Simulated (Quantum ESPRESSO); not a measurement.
# H-SiC-H chair, 1 layer: a series in the field along the normal, part 2 of 4

What law, if any, do the results for H-SiC-H chair, 1 layer follow against the field along the normal?

Quantum ESPRESSO 7.5; plane-wave DFT, PBE, GBRV ultrasoft pseudopotentials.

So far. Step 2 (Variable-cell relaxation of the reference):  The last row is no step: it is a fresh SCF in the final cell with a new plane-wave basis, -0 meV from the row before.

### 3. SCF with pw.x, 0 V/Å

The self-consistent run of this member.

Level of this step: plane-wave DFT, PBE, GBRV ultrasoft pseudopotentials (Quantum ESPRESSO 7.5).

The input, m0.scf.in:

```
&control
  prefix = 'm0.scf'
  outdir = './out'
  pseudo_dir = './pseudo'
  calculation = 'scf'
  tprnfor = .true.
  tefield = .true.
  dipfield = .true.
/
&system
  ibrav = 0
  nat = 4
  ntyp = 3
  ecutwfc = 40
  ecutrho = 200
  occupations = 'smearing'
  smearing = 'fd'
  degauss = 0.002
  edir = 3
  emaxpos = 0.97
  eopreg = 0.04
  eamp = 0.0
  nbnd = 11
/
&electrons
  conv_thr = 1e-09
  mixing_beta = 0.4
  electron_maxstep = 120
  mixing_mode = 'plain'
/
ATOMIC_SPECIES
  H   1.0080  h_pbe_v1.4.uspp.F.UPF
  C   12.0110  c_pbe_v1.2.uspp.F.UPF
  Si  28.0850  si_pbe_v1.uspp.F.UPF
CELL_PARAMETERS angstrom
  3.10903467600000 0.00000000000000 0.00000000000000
  -1.55451733800000 2.69250301000000 0.00000000000000
  0.00000000000000 0.00000000000000 20.11333333300000
ATOMIC_POSITIONS crystal
  H   0.666666666700 0.333333333300 0.421365181100
  C   0.666666666700 0.333333333300 0.476544791300
  Si  0.333333333300 0.666666666700 0.505126218000
  H   0.333333333300 0.666666666700 0.579562417400
K_POINTS automatic
  12 12 1 0 0 0
```

Started as:

```
$ OMP_NUM_THREADS=1 mpirun -n 4 pw.x -nk 4 -in m0.scf.in > m0.scf.out
```

The program printed:

```text
[banner, memory and clock lines left out]
Program PWSCF v.7.5 starts
[citation notice left out]

[...]
bravais-lattice index     =            0
     lattice parameter (alat)  =       5.8752  a.u.
     unit-cell volume          =    1136.2200 (a.u.)^3
     number of atoms/cell      =            4
     number of atomic types    =            3
     number of electrons       =        10.00
     number of Kohn-Sham states=           11
     kinetic-energy cutoff     =      40.0000  Ry
     charge density cutoff     =     200.0000  Ry
     scf convergence threshold =      1.0E-09
     mixing beta               =       0.4000
     number of iterations used =            8  plain     mixing
     Exchange-correlation= SLA  PW   PBE  PBE
                           (   1   4   3   4   0   0   0)

[...]
PseudoPot. # 1 for H  read from file:
     ./pseudo/h_pbe_v1.4.uspp.F.UPF
     Pseudo is Ultrasoft, Zval =  1.0
     Generated by new atomic code, or converted to UPF format
     Using radial grid of  615 points,  2 beta functions with:
                l(1) =   0
                l(2) =   0
     Q(r) pseudized with  8 coefficients,  rinner =    0.700

     PseudoPot. # 2 for C  read from file:
     ./pseudo/c_pbe_v1.2.uspp.F.UPF
     Pseudo is Ultrasoft + core correction, Zval =  4.0
     Generated by new atomic code, or converted to UPF format
     Using radial grid of  721 points,  4 beta functions with:
                l(1) =   0
                l(2) =   0
                l(3) =   1
                l(4) =   1
     Q(r) pseudized with  8 coefficients,  rinner =    1.100   1.100   1.100

     PseudoPot. # 3 for Si read from file:
     ./pseudo/si_pbe_v1.uspp.F.UPF
     Pseudo is Ultrasoft + core correction, Zval =  4.0
     Generated by new atomic code, or converted to UPF format
     Using radial grid of  899 points,  6 beta functions with:
                l(1) =   0
                l(2) =   0
                l(3) =   1
                l(4) =   1
                l(5) =   2
                l(6) =   2
     Q(r) pseudized with  8 coefficients,  rinner =    0.900   0.900   0.900
                                                       0.900   0.900

     atomic species   valence    mass     pseudopotential
     H                 1.00     1.00800     H ( 1.00)
     C                 4.00    12.01100     C ( 1.00)
     Si                4.00    28.08500     Si( 1.00)

     No symmetry found

[...]
number of k points=    74  Fermi-Dirac smearing, width (Ry)=  0.0020
[...]
Dense  grid:    54213 G-vectors     FFT dimensions: (  27,  27, 180)

     Smooth grid:    38883 G-vectors     FFT dimensions: (  24,  24, 160)

     Initial potential from superposition of free atoms

     starting charge       9.9993, renormalised to      10.0000

     negative rho (up, down):  4.856E-04 0.000E+00

     Adding external electric field

     Computed dipole along edir(3) :
        Dipole                0.0003 Ry au,          0.0008 Debye
        Dipole field          0.0000 Ry au,

        Potential amp.       -0.0002 Ry
        Total length         36.4883 bohr

     Starting wfcs are   10 randomized atomic wfcs +    1 random wfcs

     per-process dynamical memory:    48.8 Mb

     Self-consistent Calculation

     iteration #  1     ecut=    40.00 Ry     beta= 0.40
     Davidson diagonalization with overlap
     ethr =  1.00E-02,  avg # of iterations =  5.8

     negative rho (up, down):  4.444E-04 0.000E+00

     Adding external electric field

     Computed dipole along edir(3) :
        Dipole               -0.0847 Ry au,         -0.2152 Debye
        Dipole field         -0.0009 Ry au,

        Potential amp.        0.0683 Ry
        Total length         36.4883 bohr

     total energy              =     -23.37143281 Ry
     estimated scf accuracy    <       0.61134524 Ry

     iteration #  2     ecut=    40.00 Ry     beta= 0.40
[...]
negative rho (up, down):  4.844E-04 0.000E+00

[...]
Dipole               -0.1751 Ry au,         -0.4451 Debye
[...]
total energy              =     -23.45574099 Ry
     estimated scf accuracy    <       0.04420778 Ry

     iteration #  3     ecut=    40.00 Ry     beta= 0.40
[...]
negative rho (up, down):  5.360E-04 0.000E+00

[...]
Dipole               -0.1110 Ry au,         -0.2821 Debye
[...]
total energy              =     -23.45580739 Ry
     estimated scf accuracy    <       0.01184751 Ry

     iteration #  4     ecut=    40.00 Ry     beta= 0.40
[...]
negative rho (up, down):  5.694E-04 0.000E+00

[...]
Dipole               -0.1529 Ry au,         -0.3886 Debye
[...]
total energy              =     -23.45648381 Ry
     estimated scf accuracy    <       0.00251288 Ry

     iteration #  5     ecut=    40.00 Ry     beta= 0.40
[...]
negative rho (up, down):  5.832E-04 0.000E+00

[...]
Dipole               -0.1547 Ry au,         -0.3933 Debye
[...]
total energy              =     -23.45683773 Ry
     estimated scf accuracy    <       0.00008036 Ry

     iteration #  6     ecut=    40.00 Ry     beta= 0.40
[...]
c_bands:  1 eigenvalues not converged
[...]
negative rho (up, down):  5.905E-04 0.000E+00

[...]
Dipole               -0.1545 Ry au,         -0.3927 Debye
[...]
total energy              =     -23.45687071 Ry
     estimated scf accuracy    <       0.00000804 Ry

     iteration #  7     ecut=    40.00 Ry     beta= 0.40
[...]
negative rho (up, down):  5.948E-04 0.000E+00

[...]
Dipole               -0.1551 Ry au,         -0.3942 Debye
[...]
total energy              =     -23.45687198 Ry
     estimated scf accuracy    <       0.00000053 Ry

     iteration #  8     ecut=    40.00 Ry     beta= 0.40
[...]
negative rho (up, down):  5.975E-04 0.000E+00

[...]
Dipole               -0.1550 Ry au,         -0.3939 Debye
[...]
total energy              =     -23.45687210 Ry
     estimated scf accuracy    <       0.00000006 Ry

     iteration #  9     ecut=    40.00 Ry     beta= 0.40
[...]
negative rho (up, down):  5.991E-04 0.000E+00

[...]
Dipole               -0.1550 Ry au,         -0.3939 Debye
[...]
total energy              =     -23.45687211 Ry
     estimated scf accuracy    <       0.00000003 Ry

     iteration # 10     ecut=    40.00 Ry     beta= 0.40
[...]
negative rho (up, down):  6.016E-04 0.000E+00

[...]
Dipole               -0.1549 Ry au,         -0.3938 Debye
[...]
End of self-consistent calculation

          k = 0.0000 0.0000 0.0000 (  4847 PWs)   bands (ev):

   -16.8224 -10.4258  -5.7592  -3.3917  -3.3917   0.3078   1.2825   2.2192
     2.4603   2.5684   3.8248

          k = 0.0000 0.0962 0.0000 (  4797 PWs)   bands (ev):

   -16.7153 -10.3468  -5.7257  -3.9475  -3.5377   0.4371   1.4232   2.3280
     2.7001   2.8202   3.8824

[...]
the Fermi energy is    -2.0246 ev

!    total energy              =     -23.45687212 Ry
     estimated scf accuracy    <          4.5E-10 Ry
     smearing contrib. (-TS)   =       0.00000000 Ry
     internal energy E=F+TS    =     -23.45687212 Ry

     The total energy is F=E-TS. E is the sum of the following terms:
     one-electron contribution =    -188.96750819 Ry
     hartree contribution      =      96.25409572 Ry
     xc contribution           =      -9.45039102 Ry
     ewald contribution        =      78.70666592 Ry
     electric field correction =       0.00026546 Ry

     convergence has been achieved in  10 iterations

     negative rho (up, down):  6.016E-04 0.000E+00

     Forces acting on atoms (cartesian axes, Ry/au):

     atom    1 type  1   force =    -0.00000000    0.00000004   -0.00088586
     atom    2 type  2   force =     0.00000004   -0.00000014   -0.00135674
     atom    3 type  3   force =    -0.00000002    0.00000005    0.00198504
     atom    4 type  1   force =    -0.00000001    0.00000005    0.00025756

     Total force =     0.002575     Total SCF correction =     0.000028

[...]
```

Wall time 21 s (4 MPI ranks of Arm Neoverse V1, shared host); peak memory 0.37 GiB; 82 s of CPU time.

This step gave:

```
free energy                          : -319.1470 eV
Fermi energy                         : -2.025 eV
dipole along the normal              : -0.08199 e·Å
valence top, on the run's zero       : -3.392 eV
conduction bottom, on the run's zero : 0.3078 eV
gap by band count                    : 3.699 eV
```

### 4. Electrostatic potential, 0 V/Å

plot_num = 11 writes the bare and Hartree potential, from which vacuum levels or, in a crystal, the mean potential are read.

The input, m0.pot.in:

```
&inputpp
  prefix = 'm0.scf'
  outdir = './out'
  filplot = 'm0.pot.dat'
  plot_num = 11
/
```

Started as:

```
$ OMP_NUM_THREADS=1 mpirun -n 4 pp.x -in m0.pot.in > m0.pot.out
```

The program printed:

```text
[banner, memory and clock lines left out]
Program POST-PROC v.7.5 starts

          URL

     ./out/m0.scf.save/

     IMPORTANT: XC functional enforced from input :
     Exchange-correlation= PBE
                           (   1   4   3   4   0   0   0)
     Any further DFT definition will be discarded
     Please, verify this is what you really want

     negative rho (up, down):  6.016E-04 0.000E+00

     Adding external electric field

     Computed dipole along edir(3) :
        Dipole               -0.1549 Ry au,         -0.3938 Debye
        Dipole field         -0.0017 Ry au,

        Potential amp.        0.1250 Ry
        Total length         36.4883 bohr

     Calling punch_plot, plot_num =  11

     Adding external electric field

     Computed dipole along edir(3) :
        Dipole               -0.1549 Ry au,         -0.3938 Debye
        Dipole field         -0.0017 Ry au,

        Potential amp.        0.1250 Ry
        Total length         36.4883 bohr

     Writing data to file  m0.pot.dat
     Message from routine chdens:
     namelist plot not found or invalid, exiting
```

It took 0.91 s on 4 MPI ranks; peak memory 0.08 GiB.

Read from the output:

- slope of the potential above: 1.06e-5 eV/Å
- upper vacuum line continued to the top atoms, over the valence top: 6.267 eV
- slope of the potential below: -6.26e-6 eV/Å
- lower vacuum line continued to the bottom atoms, over the valence top: 4.495 eV
- vacuum level at the upper face over the valence top of the mesh: 6.267 eV
- vacuum level at the lower face over the valence top of the mesh: 4.495 eV

Electrostatic potential energy of an electron, with the sawtooth; zero at the highest filled level of the SCF mesh. Potential energy, planar mean against z:

```csv
z (Å),"potential energy, planar mean (eV)"
0,4.94
1,4.50
2,4.50
3,4.50
4,4.50
5,4.50
6,4.49
7,4.46
8,3.64
9,0.325
10,-14.2
11,0.704
12,4.62
13,6.20
14,6.26
15,6.27
16,6.27
17,6.27
18,6.27
19,6.27
20,5.19
```

(Part 2 of 4 ends here.)

[Logs are printed without paths, hosts, clocks, repeated set-up lines and the standing remarks that a program may print on its own settings, such as how far it seeks lower states.]

[Hosts, paths, dates, database ids (printed as entryN), source tags and the programs' standing remarks are cut or masked in the printed files.]

[Maps of the electrostatic potential energy from the unnamed code leave out the sawtooth potential of an applied field or a dipole correction, so their vacuum need not be flat; planar profiles and work functions include it.]
